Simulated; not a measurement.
# ThSeO (PbFCl type): how the settings move a calculation

How sensitive is a calculation of ThSeO (PbFCl type) to its settings? A reference run comes first, then three runs with altered input.

Computed with an electronic-structure code (reference: DFT PBE, scalar-relativistic, plane waves, PAW, unless a step's input says otherwise).

15 further runs of the same task are left out: 15 set aside as unsound or not needed.

**1. The system as given**

The structure is tetragonal, space group P4/nmm (No. 129). Conventional cell: a = 4.021 Å, b = 4.021 Å, c = 7.089 Å, α = 90.00°, β = 90.00°, γ = 90.00°. Around Th (site symmetry 4mm) lie 4 O at 2.48 Å and 5 Se at 3.02 to 3.15 Å. Around O (site symmetry -4m2) lie 4 Th at 2.48 Å. Se (site symmetry 4mm) has 5 Th at 3.02 to 3.15 Å as nearest neighbours.

Coordinates:

```
Th O Se
1.0
     4.02109    0.00000    0.00000
     0.00000    4.02109    0.00000
     0.00000    0.00000    7.08924
Th O Se
2 2 2
Direct
  0.50000 0.00000 0.20580
  0.00000 0.50000 0.79420
  0.00000 0.00000 0.00000
  0.50000 0.50000 0.00000
  0.50000 0.00000 0.64970
  0.00000 0.50000 0.35030
```

**2. Reference**

Input file input.yaml:

```yaml
crystal:
  lattice:
    - [4.02108703, 0.0, 0.0]
    - [0.0, 4.02108703, 0.0]
    - [0.0, 0.0, 7.0892449196]
  atoms:
    - { symbol: Th, position: [0.5, 0.0, 0.2058] }
    - { symbol: Th, position: [0.0, 0.5, 0.7942] }
    - { symbol: O, position: [0.0, 0.0, 0.0] }
    - { symbol: O, position: [0.5, 0.5, 0.0] }
    - { symbol: Se, position: [0.5, 0.0, 0.6497] }
    - { symbol: Se, position: [0.0, 0.5, 0.3503] }
basis:
  ecutwfc: 420
  ecutrho_ratio: 4
kpoints:
  mp_grid: { grid: [6, 6, 4] }
hamiltonian:
  xc: pbe
scf:
  occupations: { method: gaussian, width: 0.05 }
output:
  forces: true
  stress: true
  eigenvalues: true
relax:
  f_tol: 0.015
  max_steps: 40
  cell: { stress_tol: 0.15, fix: [volume] }
```

Run with:

```console
> dft run input.yaml --threads 8 --pin off --max-ram 12288MiB --backend cpu --events-out ev --progress --plain --runs-dir out
```

Excerpt of the output:

```text
[...]
Basis set: ecut = 420 eV, 2239 PW (Γ), exchange–correlation on 54×54×96 points (8 copies of the dense FFT grid, shifted against one another)
[...]
k-points: 30 of 144
[...]
SCF iter   1: F=—  HF=-38552.396085 eV  |F-HF|=—  |Δ(HF+E_count)|=         —  Δρ=4.84e-3  dr2=6.61e-3  ethr=1.77e-3  ⟨swp⟩=5.3  Hψ=4760  notcnv=0  defer=1
preconditioner: auto → Resta (q_TF=auto, 2.501 Å⁻¹)  ε∞=4.9  [insulator: Δε(μ)=0.355 eV  Ē_g=11.589 eV  σ=0.050 eV  W_gap=1.00  n_scr=36 (ndim 8)  ℏωp=23.0 eV  f_vac=0.000  D(μ)=0.00/eV (n_scr^D=0)  ε∞_Penn≈4.9]
SCF iter   2: F=—  HF=-38552.406406 eV  |F-HF|=—  |Δ(HF+E_count)|=   1.03e-2  Δρ=2.76e-3  dr2=2.12e-3  ethr=9.72e-6  ⟨swp⟩=2.4  Hψ=2359  notcnv=0  defer=5
[...]
relax step   1: F+E_penalty+E_count = -38552.41168575 eV  Δ(F+E_penalty+E_count) = +0.000e0 eV  max|allowed force component| = 2.697e0 eV/Å  Δτ_max = 0.0000 Å  P = -0.415 GPa  Ω = 114.627 Å³  fix = [volume]  reactions: volume -0.415 GPa  (7 SCF iters, dr2 thre
Basis set: ecut = 420 eV, 2255 PW (Γ), exchange–correlation on 54×54×96 points (8 copies of the dense FFT grid, shifted against one another)
[...]
relax step   2: F+E_penalty+E_count = -38552.75771134 eV  Δ(F+E_penalty+E_count) = -3.460e-1 eV  max|allowed force component| = 1.462e0 eV/Å  Δτ_max = 0.1948 Å  P = +3.288 GPa  Ω = 114.627 Å³  energy of the carried Pulay correction = -2.495e-17 eV  fix = [volu
[...]
relax step   3: F+E_penalty+E_count = -38552.85874760 eV  Δ(F+E_penalty+E_count) = -1.010e-1 eV  max|allowed force component| = 8.712e-2 eV/Å  Δτ_max = 0.0708 Å  P = +1.238 GPa  Ω = 114.627 Å³  fix = [volume]  reactions: volume +1.238 GPa  (6 SCF iters, dr2 th
[...]
relax step   4: F+E_penalty+E_count = -38552.86037450 eV  Δ(F+E_penalty+E_count) = -1.627e-3 eV  max|allowed force component| = 2.920e-2 eV/Å  Δτ_max = 0.0154 Å  P = +1.222 GPa  Ω = 114.627 Å³  energy of the carried Pulay correction = +4.990e-17 eV  fix = [vol
[...]
relax step   5: F+E_penalty+E_count = -38552.86049799 eV  Δ(F+E_penalty+E_count) = -1.235e-4 eV  max|allowed force component| = 3.503e-3 eV/Å  Δτ_max = 0.0034 Å  P = +1.263 GPa  Ω = 114.627 Å³  energy of the carried Pulay correction = -9.980e-17 eV  fix = [vol
[...]
SCF iter   3: F=—  HF=-38552.860529 eV  |F-HF|=—  |Δ(HF+E_count)|=   4.94e-5  Δρ=2.64e-6  dr2=6.76e-9  ethr=2.17e-10  ⟨swp⟩=2.0  Hψ=1549  notcnv=0
SCF iter   4: F=-38552.860529 eV  HF=-38552.860529 eV  |F-HF|=1.09e-10  |Δ(HF+E_count)|=   2.37e-9  Δρ=3.93e-7  dr2=1.23e-10  ethr=1.00e-12  ⟨swp⟩=4.2  Hψ=5536  notcnv=0
[...]
relax step   6: F+E_penalty+E_count = -38552.86052888 eV  Δ(F+E_penalty+E_count) = -3.089e-5 eV  max|allowed force component| = 3.495e-3 eV/Å  Δτ_max = 0.0000 Å  P = +1.266 GPa  Ω = 114.627 Å³  fix = [volume]  reactions: volume +1.266 GPa  stress off target by
[...]
SCF converged after 4 iterations
Free energy (F): -38552.860529 eV
[...]
E sigma→0 (E₀):  -38552.860529 eV
Fermi energy:    13.678808 eV
[...]
  P = ⅓ Tr σ = 1.2657 GPa (12.657 kbar)
[...]
--- Relaxed structure (5 steps of the walk, 5 accepted, 1 SCFs on fresh bases) ---
[...]
```

Wall time 10 s (8 threads of Arm Neoverse V1, shared host); peak memory 0.66 GiB.

**3. Changed: mp_grid.shift [0.5, 0.5, 0.5]**

Input file input.yaml:

```yaml
crystal:
  lattice:
    - [4.028085045009, 1.644064851259e-34, 0.0]
    - [1.644064851259e-34, 4.028085045009, 0.0]
    - [0.0, 0.0, 7.064633945714]
  atoms:
    - { symbol: Th, position: [0.5, 2.124282700734e-36, 0.188179927909] }
    - { symbol: Th, position: [1.666684922631e-35, 0.5, 0.811820072091] }
    - { symbol: O, position: [-1.544295056937e-35, 6.275403941618e-37, 2.445023369352e-34] }
    - { symbol: O, position: [0.5, 0.5, -8.150077897841e-35] }
    - { symbol: Se, position: [0.5, 6.041537956216e-37, 0.6357754088007] }
    - { symbol: Se, position: [-5.690738978113e-37, 0.5, 0.3642245911993] }
basis:
  ecutwfc: 420
  ecutrho_ratio: 4
kpoints:
  mp_grid: { grid: [6, 6, 4], shift: [0.5, 0.5, 0.5] }
hamiltonian:
  xc: pbe
scf:
  occupations: { method: gaussian, width: 0.05 }
output:
  forces: true
  stress: true
  write_density: true
  write_potential: true
  elf: true
  volumetric_format: npy
```

Run with:

```console
> dft run input.yaml --threads 8 --pin off --max-ram 12288MiB --backend cpu --events-out ev --progress --plain --runs-dir out
```

Output:

```text
Warning: RAYON_NUM_THREADS=8 ignored (pool sized by the plan → 8); use --threads N
Engine: dft, aarch64-unknown-linux-gnu
Pseudopotentials: kind: paw
Pseudopotential: Th, paw, valence charge 12, recommended cutoff 420 eV (normal), Th.paw
Pseudopotential: O, paw, valence charge 6, recommended cutoff 420 eV (normal), O.paw
Pseudopotential: Se, paw, valence charge 16, recommended cutoff 420 eV (normal), Se.paw
Functional definition: PBE
  parameter kappa = 0.804
  parameter beta = 0.06672455060314922
  exchange = pbe_x(kappa = kappa, mu = beta*pi^2/3)
  correlation = pbe_c(beta = beta)
Crystal: 6 atoms, lattice volume = 114.627 Å³
Basis set: ecut = 420 eV, 2239 PW (Γ), exchange–correlation on 54×54×96 points (8 copies of the dense FFT grid, shifted against one another)
Bands: 41, of which v1, the nominal top of the filled ones, is band 34 counted from 1 (33 counted from 0)
Symmetry: 16 space group operations
Space group: P4/nmm (ITA 129), of the structure as read, at distance tolerance 4.9e-5 Å
k-points: 12 of 144
Non-local potential: Th, projectors of the file, l = 0: 3, l = 1: 2, l = 2: 2, l = 3: 3
Non-local potential: O, projectors of the file, l = 0: 2, l = 1: 2, l = 2: 1
Non-local potential: Se, projectors of the file, l = 0: 2, l = 1: 2, l = 2: 3, l = 3: 1
PAW form: soft (Blöchl's): semilocal exchange-correlation on the pseudo side does not see the compensation charge
PAW one-centre angular grid: Th, 590 points (default); XC on 64 Gauss nodes
PAW one-centre angular grid: O, 110 points (default); XC on 64 Gauss nodes
PAW one-centre angular grid: Se, 590 points (default); XC on 64 Gauss nodes
Initial density: superposition of atomic densities (neutral atoms: chi_scale 0, normalization atom), corrected by the library's trained network
Initial wavefunctions: pseudopotential atomic-orbital guess
Functional: x = pbe(κ = 0.804, μ = 0.2195149727645171), c = pbe(β = 0.06672455060314922)
SCF iter   1: F=—  HF=-38552.849306 eV  |F-HF|=—  |Δ(HF+E_count)|=         —  Δρ=4.56e-3  dr2=6.25e-3  ethr=1.77e-3  ⟨swp⟩=5.1  Hψ=1861  notcnv=0
preconditioner: auto → Resta (q_TF=auto, 2.501 Å⁻¹)  ε∞=4.8  [insulator: Δε(μ)=1.304 eV  Ē_g=11.795 eV  σ=0.050 eV  W_gap=1.00  n_scr=36 (ndim 8)  ℏωp=23.0 eV  f_vac=0.000  D(μ)=0.00/eV (n_scr^D=0)  ε∞_Penn≈4.8]
SCF iter   2: F=—  HF=-38552.857153 eV  |F-HF|=—  |Δ(HF+E_count)|=   7.85e-3  Δρ=2.59e-3  dr2=2.04e-3  ethr=9.19e-6  ⟨swp⟩=2.1  Hψ=901  notcnv=0  defer=1
SCF iter   3: F=—  HF=-38552.861215 eV  |F-HF|=—  |Δ(HF+E_count)|=   4.06e-3  Δρ=4.68e-4  dr2=2.66e-4  ethr=3.01e-6  ⟨swp⟩=2.0  Hψ=880  notcnv=0  defer=1
SCF iter   4: F=—  HF=-38552.861075 eV  |F-HF|=—  |Δ(HF+E_count)|=   1.41e-4  Δρ=1.37e-4  dr2=1.51e-5  ethr=3.91e-7  ⟨swp⟩=2.0  Hψ=880  notcnv=0  defer=1
SCF iter   5: F=—  HF=-38552.861079 eV  |F-HF|=—  |Δ(HF+E_count)|=   4.15e-6  Δρ=1.10e-4  dr2=1.35e-5  ethr=2.22e-8  ⟨swp⟩=2.0  Hψ=880  notcnv=0  defer=1
SCF iter   6: F=—  HF=-38552.861074 eV  |F-HF|=—  |Δ(HF+E_count)|=   4.66e-6  Δρ=2.64e-5  dr2=8.67e-7  ethr=1.98e-8  ⟨swp⟩=2.5  Hψ=787  notcnv=0  defer=1
SCF iter   7: F=-38552.861073 eV  HF=-38552.861073 eV  |F-HF|=1.95e-8  |Δ(HF+E_count)|=   7.51e-7  Δρ=8.59e-6  dr2=7.60e-8  ethr=1.47e-10  ⟨swp⟩=14.0  Hψ=3998  notcnv=0
SCF 1 converged in 7 iterations: F = -38552.861073 eV  dr2 = 7.60e-8
SCF converged after 7 iterations
Free energy (F): -38552.861073 eV
Harris-Foulkes:  -38552.861073 eV  (|F-HF|=1.95e-8)
Internal energy: -38552.861073 eV  (E = F + TS)
E sigma→0 (E₀):  -38552.861073 eV
Fermi energy:    13.748343 eV
--- Per-component energies (eV) ---
  E_band       = -584.542084
  E_kinetic    = 1046.407430
  E_local      = -5714.189399  (includes V_loc(G=0)·N_el)
  E_nonlocal   = -780.510723
  E_hartree    = 2667.292091
  E_xc         = -1138.932816
  E_vxc        = -746.435891  (∫ρ·V_xc dr)
  E_paw        = -28234.635490  (= ΣΔE_a)
  E_vpaw       = 275.589140  (= ΣTr[D̂ρ^β])
  E_aug_tail   = 0.003672  (compensation charges beyond the density's cutoff)
  E_ewald      = -6398.295838
  E_smearing   = -0.000000  (= −TS)
  E_closure    = -0.000000  (closes the sum)
  Σ components = -38552.861073   (vs F -38552.861073, Δ=0.00e0)
--- Forces (eV/Å), atoms counted from 1 ---
  atom   1  Th     0.00000000     0.00000000    -0.00060611
  atom   2  Th     0.00000000     0.00000000     0.00060611
  atom   3  O      0.00000000     0.00000000     0.00000000
  atom   4  O      0.00000000     0.00000000     0.00000000
  atom   5  Se     0.00000000     0.00000000     0.00286581
  atom   6  Se     0.00000000     0.00000000    -0.00286581
  max |Σ_I F_I| component: 0.00e0 eV/Å
--- Stress (GPa, compression-positive) ---
        1.248130       0.000000       0.000000
        0.000000       1.248130       0.000000
        0.000000       0.000000       1.293137
  P = ⅓ Tr σ = 1.2631 GPa (12.631 kbar)
--- Band table (eV; the first three rows and the last of 12) ---
  k-point 0: bands = ["-33.2157", "-33.2143", "-33.2109", "-33.2102", "-33.2002", "-33.2001", "-33.1990", "-33.1989", "-33.1970", "-33.1963", "-25.7485", "-25.6713", "-6.9773", "-5.4294", "-3.9281", "-3.5939", "-3.5348", "-3.4967", "-3.4745", "-2.0799", "1.1033", "1.6968", "7.9477", "8.1636", "8.2759", "8.2765", "9.4426", "9.6234", "10.2566", "11.1754", "11.3119", "12.4905", "12.9746", "13.1001", "14.3966", "15.3367", "15.8097", "15.8747", "16.0425", "16.1889", "16.2795"]
  k-point 1: bands = ["-33.2157", "-33.2143", "-33.2109", "-33.2102", "-33.2002", "-33.2001", "-33.1990", "-33.1989", "-33.1970", "-33.1963", "-25.7476", "-25.6721", "-6.9695", "-5.4286", "-3.9795", "-3.6185", "-3.5279", "-3.5212", "-3.4832", "-1.9112", "0.9823", "1.7700", "7.7069", "8.1543", "8.3114", "8.3336", "9.3942", "9.4877", "10.5757", "11.2321", "11.4486", "12.3241", "12.7854", "12.7935", "14.6779", "15.0755", "15.8072", "16.0057", "16.0978", "16.1455", "16.3481"]
  k-point 2: bands = ["-33.2156", "-33.2146", "-33.2107", "-33.2102", "-33.2001", "-33.1999", "-33.1993", "-33.1990", "-33.1969", "-33.1963", "-25.7275", "-25.6708", "-6.9796", "-6.0749", "-3.9073", "-3.8264", "-3.5151", "-3.5066", "-2.9926", "-1.8460", "1.1890", "1.8117", "8.0178", "8.3111", "8.3701", "8.5012", "9.1175", "9.7392", "10.4788", "10.7658", "11.2155", "11.6947", "12.4803", "12.6152", "15.1395", "15.6572", "15.8499", "16.0590", "16.0799", "16.1231", "16.2398"]
  k-point 11: bands = ["-33.2153", "-33.2152", "-33.2102", "-33.2102", "-33.2004", "-33.2003", "-33.1989", "-33.1988", "-33.1965", "-33.1965", "-25.6699", "-25.6644", "-7.0577", "-6.9867", "-4.0546", "-3.9128", "-3.8386", "-3.7404", "-1.7620", "-1.7004", "1.4441", "1.5125", "7.6188", "7.8693", "9.3309", "9.3985", "9.5658", "9.5662", "9.9567", "10.2182", "11.4949", "11.7659", "11.8923", "12.0740", "15.7715", "15.7834", "15.9620", "15.9921", "16.0134", "16.0612", "16.3064"]
```

Wall time 0.96 s (8 threads of Arm Neoverse V1, shared host); peak memory 0.58 GiB.

Changing the k-point mesh moves the energy by -0.1 meV/atom, and the gap on the mesh goes from 0.75 to 1.30 eV. Sampling errors of the energy have no fixed sign. A gap read on a mesh depends on which points the mesh holds, and a coarse mesh shifts the density too.

**4. Variant: occupations.method methfessel_paxton, occupations.width 0.3, mixing.algorithm msr1, mixing.beta 0.5, mixing.ndim 8**

Input file input.yaml:

```yaml
crystal:
  lattice:
    - [4.028085045009, 1.644064851259e-34, 0.0]
    - [1.644064851259e-34, 4.028085045009, 0.0]
    - [0.0, 0.0, 7.064633945714]
  atoms:
    - { symbol: Th, position: [0.5, 2.124282700734e-36, 0.188179927909] }
    - { symbol: Th, position: [1.666684922631e-35, 0.5, 0.811820072091] }
    - { symbol: O, position: [-1.544295056937e-35, 6.275403941618e-37, 2.445023369352e-34] }
    - { symbol: O, position: [0.5, 0.5, -8.150077897841e-35] }
    - { symbol: Se, position: [0.5, 6.041537956216e-37, 0.6357754088007] }
    - { symbol: Se, position: [-5.690738978113e-37, 0.5, 0.3642245911993] }
basis:
  ecutwfc: 420
  ecutrho_ratio: 4
kpoints:
  mp_grid: { grid: [6, 6, 4] }
hamiltonian:
  xc: pbe
scf:
  occupations: { method: methfessel_paxton, width: 0.3 }
  mixing: { algorithm: msr1, beta: 0.5, ndim: 8 }
output:
  forces: true
  stress: true
```

Run with:

```console
> dft run input.yaml --threads 8 --pin off --max-ram 12288MiB --backend cpu --events-out ev --progress --plain --runs-dir out
```

Output, shortened:

```text
Warning: RAYON_NUM_THREADS=8 ignored (pool sized by the plan → 8); use --threads N
[...]
[... 5 set-up lines as earlier in the session ...]
[...]
Crystal: 6 atoms, lattice volume = 114.627 Å³
Basis set: ecut = 420 eV, 2239 PW (Γ), exchange–correlation on 54×54×96 points (8 copies of the dense FFT grid, shifted against one another)
Bands: 40, of which v1, the nominal top of the filled ones, is band 34 counted from 1 (33 counted from 0)
[... 2 set-up lines as earlier in the session ...]
k-points: 30 of 144
[...]
Free energy (F): -38552.860234 eV
[...]
E sigma→0 (E₀):  -38552.860558 eV
Entropy (-TS):   0.001295 eV (0.216 meV/atom)
Fermi energy:    13.752657 eV
Step filling:    the computed levels leave a gap of 0.7504 eV = 2.5 smearing widths at the electron count; against every level under it full and every level over it empty, smearing changes F+E_penalty+E_count by +0.295 meV and its σ→0 estimate by -0.029 meV
[...]
--- Forces (eV/Å), atoms counted from 1 ---
  atom   1  Th     0.00000000     0.00000000    -0.00029006
  atom   2  Th     0.00000000     0.00000000     0.00029006
  atom   3  O      0.00000000     0.00000000     0.00000000
  atom   4  O      0.00000000     0.00000000     0.00000000
  atom   5  Se     0.00000000     0.00000000     0.00423739
  atom   6  Se     0.00000000     0.00000000    -0.00423739
[...]
--- Stress (GPa, compression-positive) ---
        1.260127       0.000000       0.000000
        0.000000       1.260127       0.000000
        0.000000       0.000000       1.287773
  P = ⅓ Tr σ = 1.2693 GPa (12.693 kbar)
```

Wall time 1.3 s (8 threads of Arm Neoverse V1, shared host); peak memory 0.6 GiB.

Changing the smearing and mixing hardly moves the energy: 0.0 meV/atom.

**5. Variant: accuracy high**

Input file input.yaml:

```yaml
crystal:
  lattice:
    - [4.028085045009, 1.644064851259e-34, 0.0]
    - [1.644064851259e-34, 4.028085045009, 0.0]
    - [0.0, 0.0, 7.064633945714]
  atoms:
    - { symbol: Th, position: [0.5, 2.124282700734e-36, 0.188179927909] }
    - { symbol: Th, position: [1.666684922631e-35, 0.5, 0.811820072091] }
    - { symbol: O, position: [-1.544295056937e-35, 6.275403941618e-37, 2.445023369352e-34] }
    - { symbol: O, position: [0.5, 0.5, -8.150077897841e-35] }
    - { symbol: Se, position: [0.5, 6.041537956216e-37, 0.6357754088007] }
    - { symbol: Se, position: [-5.690738978113e-37, 0.5, 0.3642245911993] }
basis:
  ecutwfc: 420
  ecutrho_ratio: 4
kpoints:
  mp_grid: { grid: [6, 6, 4] }
hamiltonian:
  xc: pbe
scf:
  occupations: { method: gaussian, width: 0.05 }
output:
  forces: true
  stress: true
  write_density: true
  write_potential: true
  elf: true
  volumetric_format: npy
accuracy: high
```

Run with:

```console
> dft run input.yaml --threads 8 --pin off --max-ram 12288MiB --backend cpu --events-out ev --progress --plain --runs-dir out
```

Output, shortened:

```text
Warning: RAYON_NUM_THREADS=8 ignored (pool sized by the plan → 8); use --threads N
[...]
[... 5 set-up lines as earlier in the session ...]
[...]
Crystal: 6 atoms, lattice volume = 114.627 Å³
Basis set: ecut = 420 eV, 2239 PW (Γ), exchange–correlation on 64×64×108 points (8 copies of the dense FFT grid, shifted against one another)
Bands: 41, of which v1, the nominal top of the filled ones, is band 34 counted from 1 (33 counted from 0)
[... 2 set-up lines as earlier in the session ...]
k-points: 30 of 144
[...]
SCF iter   1: F=—  HF=-38552.848775 eV  |F-HF|=—  |Δ(HF+E_count)|=         —  Δρ=4.56e-3  dr2=6.26e-3  ethr=1.77e-3  ⟨swp⟩=5.2  Hψ=4714  notcnv=0
[...]
SCF iter  10: F=-38552.860529 eV  HF=-38552.860529 eV  |F-HF|=7.28e-12  |Δ(HF+E_count)|=  1.60e-10  Δρ=4.60e-8  dr2=2.63e-12  ethr=1.00e-12  ⟨swp⟩=6.0  Hψ=5816  notcnv=0
[...]
SCF converged after 10 iterations
Free energy (F): -38552.860529 eV
[...]
E sigma→0 (E₀):  -38552.860529 eV
Fermi energy:    13.678807 eV
[...]
--- Forces (eV/Å), atoms counted from 1 ---
  atom   1  Th     0.00000000     0.00000000     0.00026628
  atom   2  Th     0.00000000     0.00000000    -0.00026628
  atom   3  O      0.00000000     0.00000000     0.00000000
  atom   4  O      0.00000000     0.00000000     0.00000000
  atom   5  Se     0.00000000     0.00000000     0.00349348
  atom   6  Se     0.00000000     0.00000000    -0.00349348
[...]
--- Stress (GPa, compression-positive) ---
        1.255289       0.000000       0.000000
        0.000000       1.255289       0.000000
        0.000000       0.000000       1.286415
  P = ⅓ Tr σ = 1.2657 GPa (12.657 kbar)
--- Band table (eV; the first three rows and the last of 30) ---
[...]
```

It took 2.3 s on 8 threads of Arm Neoverse V1, shared host; peak memory 0.65 GiB.

The changed input (accuracy level) leaves the energy the same to the digits printed.

**6. All runs together**

```
                                                                                                                  run     ending       energy change  pressure (GPa)  gap (eV)  force (eV/Å)  cycles    time
                                                                                                            reference  converged                   0             1.3      0.75          0.00       -    10 s
                                                                                     1: mp_grid.shift [0.5, 0.5, 0.5]  converged       -0.1 meV/atom             1.3      1.30          0.00       7  0.96 s
2: occupations.method methfessel_paxton, occupations.width 0.3, mixing.algorithm msr1, mixing.beta 0.5, mixing.ndim 8  converged  0.0 meV/atom (σ→0)             1.3      0.75          0.00       7   1.3 s
                                                                                                     3: accuracy high  converged        0.0 meV/atom             1.3      0.75          0.00      10   2.3 s
```

Times don't compare one to one where runs were asked for different outputs or read a saved state (see the inputs); cycles may leave out searches for a lower state.

**Reading.** The gap of the reference lacks spin-orbit coupling, though the cell holds Th.

These are semilocal Kohn-Sham gaps, which aren't the measured quantity. Such gaps usually fall short of the measured ones.
